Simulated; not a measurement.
Level of theory: DFT PBE, scalar-relativistic, plane waves, PAW. All cells share a 420 eV cutoff and Γ-centred k meshes spaced at most about 0.3 Å⁻¹ (about 0.25 or finer for metals, 2π included). No spin polarisation.

These are static total energies at zero pressure.

Two forms of Al3As were relaxed alike.

A.

Space group I4/mmm (No. 139). a = 4.050 Å, b = 4.050 Å, c = 8.507 Å, α = 90.00°, β = 90.00°, γ = 90.00°
```
atom  site  symmetry       x       y       z
  Al    2b     4/mmm  0.5000  0.5000  0.0000
  Al    4d      -4m2  0.5000  0.0000  0.2500
  As    2a     4/mmm  0.0000  0.0000  0.0000
```

B.

Space group P6_3/mmc (No. 194). a = 5.733 Å, b = 5.733 Å, c = 4.946 Å, α = 90.00°, β = 90.00°, γ = 120.00°
```json
{"atom": "Al", "site": "6h", "symmetry": "mm2", "x": "0.1650", "y": "0.3301", "z": "0.7500"}
{"atom": "As", "site": "2c", "symmetry": "-6m2", "x": "0.6667", "y": "0.3333", "z": "0.7500"}
```

Problem. Which form is favoured at zero pressure, and by what margin per atom?

Solution. They are level within the accuracy (5 meV/atom apart, with A the lower in these runs). A has the TiAl3 (D0_22) type, space group I4/mmm (No. 139), 17.4 Å³/atom and no gap on its mesh; B has the Ni3Sn (D0_19) type, space group P6_3/mmc (No. 194), 17.6 Å³/atom and no gap. Counting Al atoms around As (those within 1.25 times the shortest such distance or 1.15 times the sum of covalent radii; the shortest distance is added where it is long for a bond), A and B both have As 12 from 2.9 Å. Even the lower one lies +0.11 eV/atom against the reference forms of the elements (uncorrected), so neither is stable at this level. Both come from invented guesses. The lowest form computed isn't among them: it has space group R-3c (No. 167), 19.0 Å³/atom and lies 51 meV/atom below the best shown.

The k mesh leaves some 4 meV/atom of noise in the energy of each metallic cell. Cells relaxed within their symmetry can be saddle points. Some types were kept out of the candidates beforehand, so the set may lack a known form.
